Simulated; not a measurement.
# 5 guesses for P and where they end

Computed with DFT PBE, scalar-relativistic, plane waves, PAW. Settings: cutoff 420 eV, Γ-centred meshes spaced at most about 0.3 Å⁻¹, and about 0.25 Å⁻¹ or finer for metals (2π included), Gaussian smearing. No spin polarisation in the final relaxations.

Each guess was relaxed in cell and atoms at zero pressure, within the symmetry of its start. All energies are static (0 K, no zero-point motion). Coordination counts all near atoms (those within 1.25 times the shortest such distance or 1.15 times the sum of covalent radii; a plus sign parts nearer from farther groups; a slash parts the counts of unlike sites).

| guess | made from | start group | V start (Å³/atom) | end group | V end (Å³/atom) | coordination at the end | gap on mesh (eV) | E over the lowest end (meV/atom) |
| --- | --- | --- | --- | --- | --- | --- | --- | --- |
| 1 | 4-, 6-connected net of one element | P-6c2 | 14.1 | P-6c2 | 16.5 | P 4/6 | 0 | 216 |
| 2 | 4-connected net of one element | Im-3m | 18.8 | Im-3m | 62.1 | P 3 | 0.98 | 228 |
| 3 | 5-, 6-connected net of one element | Fm-3m | 11.3 | Fm-3m | 15.4 | P 5/6 | 0 | 0 |
| 4 | 5-, 6-connected net of one element | P4/mbm | 11.8 | P4/mbm | 15.7 | P 5/6 | 0 | 13 |
| 5 | 4-, 6-connected net of one element | P6_3/m | 14.3 | ? | ? | ? | ? | ? |

Guess 5 as it starts:

```yaml
crystal:
  lattice:
    - [4.50922, 0.00000, 0.00000]
    - [-2.25461, 3.90510, 0.00000]
    - [0.00000, 0.00000, 6.48559]
  atoms:
    - { symbol: P, position: [0.00000, 0.00000, 0.00000] }
    - { symbol: P, position: [0.00000, 0.00000, 0.50000] }
    - { symbol: P, position: [0.36532, 0.23343, 0.25000] }
    - { symbol: P, position: [0.13189, 0.36532, 0.75000] }
    - { symbol: P, position: [0.76657, 0.13189, 0.25000] }
    - { symbol: P, position: [0.63468, 0.76657, 0.75000] }
    - { symbol: P, position: [0.86811, 0.63468, 0.25000] }
    - { symbol: P, position: [0.23343, 0.86811, 0.75000] }
```

Question: Predict the end of this guess and its energy over the lowest end.

Answer: It ends in space group P6_3/mmc (No. 194), with a = 5.291 Å, c = 7.188 Å, 21.8 Å³/atom and no gap. It lies 208 meV/atom over the lowest end, above guess 4 and below guess 1. Counting all near atoms, this end has P 2+2/6 and the lowest (guess 3) has P 5/6.

```cif
data_structure
_symmetry_space_group_name_H-M 'P 1'
_symmetry_Int_Tables_number 1
_cell_length_a 5.2911
_cell_length_b 5.2911
_cell_length_c 7.1880
_cell_angle_alpha 90.000
_cell_angle_beta 90.000
_cell_angle_gamma 120.000
_cell_volume 174.27
loop_
_atom_site_label
_atom_site_type_symbol
_atom_site_fract_x
_atom_site_fract_y
_atom_site_fract_z
_atom_site_occupancy
P1 P 0.00000 0.00000 0.00000 1
P2 P 0.00000 0.00000 0.50000 1
P3 P 0.38700 0.19350 0.25000 1
P4 P 0.19350 0.38700 0.75000 1
P5 P 0.80650 0.19350 0.25000 1
P6 P 0.61300 0.80650 0.75000 1
P7 P 0.80650 0.61300 0.25000 1
P8 P 0.19350 0.80650 0.75000 1
```

The k mesh leaves some 4 meV/atom of noise in the energy of each metallic cell. No dispersion correction is applied, so the spacing and binding between layers, chains or molecules are poorly described (Im-3m), and this can change margins and order among such cells. Kohn–Sham gaps at this level usually fall short of measured ones. The zero gap of P6_3/mmc may come from the functional, which often closes small gaps, or the cell may be a true semimetal. Cells relaxed within their symmetry can be saddle points. The part of the Crystallography Open Database at hand lists P in space groups No. 2, 13, 64, 123; no cell shown has one of them. Some candidate types were left out of the draw beforehand, so a known form may be missing.

Cost: 5 of the runs behind this (PBE cell relaxation; inputs of 6 to 15 atoms) needed 17 s to 6.4 min of wall time each (median 2.5 min), on one thread of various AMD EPYC and Intel Xeon processors. Launch command of the longest: `dft run input.yaml --threads 1 --pin off --max-ram 2560MiB --backend cpu --events-out ev --progress --plain --runs-dir out`. The hosts were shared with other jobs. The program was a development build.
